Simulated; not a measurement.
## What a trial cell of Cs₂PdC₂ relaxes into

The calculation used DFT PBE, scalar-relativistic, plane waves, PAW. Cutoff 420 eV, Γ-centred k mesh, Gaussian smearing, no spin polarisation in the final step.

Cs₂PdC₂ was placed on the sites of a reported SrFe2As2 cell (Fmmm, No. 69), with Pd in place of Sr, Cs in place of Fe, C in place of As, at a guessed volume.

```
CELL_PARAMETERS angstrom
0.00000 3.20247 7.05936
3.16757 0.00000 7.05936
3.16757 3.20247 0.00000
ATOMIC_POSITIONS crystal
Cs 0.75000 0.75000 0.75000
Cs 0.25000 0.25000 0.25000
Pd 0.00000 0.00000 0.00000
C 0.36120 0.36120 0.63880
C 0.63880 0.63880 0.36120
```

Cell and atoms relax at zero pressure; the relaxation can't lower the symmetry of the start. After a coarse first stage the cell is made exact in the group found at 0.06 Å.

Formation energies are uncorrected and refer to the elements' standard structures at the same level.

**Question.** Describe the relaxed structure.

**Answer.** It ends in I4/mmm (No. 139). Conventional cell: a = 6.493 Å, c = 6.152 Å. Around Cs lie 2 Cs at 3.08 Å, 4 C at 3.37 Å, 4 Pd at 3.59 Å and 4 C at 3.91 Å (next Cs at 4.59 Å); around Pd lie 2 C at 2.43 Å; C is coordinated by 1 C at 1.28 Å.

```xyz
5
Lattice="-3.2465 3.2465 3.0759 3.2465 -3.2465 3.0759 3.2465 3.2465 -3.0759" Properties=species:S:1:pos:R:3 pbc="T T T"
Cs    0.0000    3.2465    1.5379
Cs    3.2465    0.0000    1.5379
Pd    0.0000    0.0000    0.0000
C     0.0000    0.0000    2.4335
C     0.0000    0.0000    3.7183
```

**Question.** What are its volume, energy, density and gap?

**Answer.** The volume per atom is 25.93 Å³, the density is 5.07 g/cm³ and the energy over the elements is 0.504 eV/atom. The gap on the 6×6×6 mesh is 2.38 eV.

The final run used a 6×6×6 mesh on its 5-atom cell and 0.02 eV smearing. A structure relaxed within its symmetry needn't be a true minimum.

Cost: 3 runs of about 3.3 core-minutes in all, on Arm Neoverse V1 (shared hosts).